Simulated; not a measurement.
Two states of KMnF₃

```
CELL_PARAMETERS angstrom
0.00000 4.29091 4.29091
4.29091 0.00000 4.29091
4.29091 4.29091 0.00000
ATOMIC_POSITIONS crystal
Mn 0.00000 0.00000 0.00000
Mn 0.50000 0.50000 0.50000
F 0.75000 0.25000 0.25000
F 0.25000 0.75000 0.75000
F 0.25000 0.75000 0.25000
F 0.75000 0.25000 0.75000
F 0.25000 0.25000 0.75000
F 0.75000 0.75000 0.25000
K 0.25000 0.25000 0.25000
K 0.75000 0.75000 0.75000
```

Single point with PBE. Cutoff 420 eV, PAW datasets, 5×5×5 Γ-centred k mesh, fermi-dirac filling (width 0.0101 eV).

State A: Mn1 up, Mn2 down (collinear spin). State B: Mn1 up, Mn2 up (collinear spin).

Q: Which state is lower, and how do they differ?

A: State A is lower by 12.8 meV an atom at zero smearing.

```csv
state,free energy (meV/atom),largest moment in a small sphere (μB),net moment (μB/cell),gap on mesh (eV),pressure (GPa),largest force (eV/Å)
A,0.0,4.17,0.00,2.55,-2.1,0.00
B,12.8,4.22,10.00,1.38,-1.6,0.00
```

Origin: a known structure type with other elements, at an estimated volume, so it need not be a known compound. Caveats: an odd or shifted mesh can miss the band edges, so this level's true gap may be smaller.

Of two timed runs behind this (inputs of 10 atoms), the shorter took 29 s of wall time and the longer 37 s, on 2 threads (processor not recorded). The program was a development build.
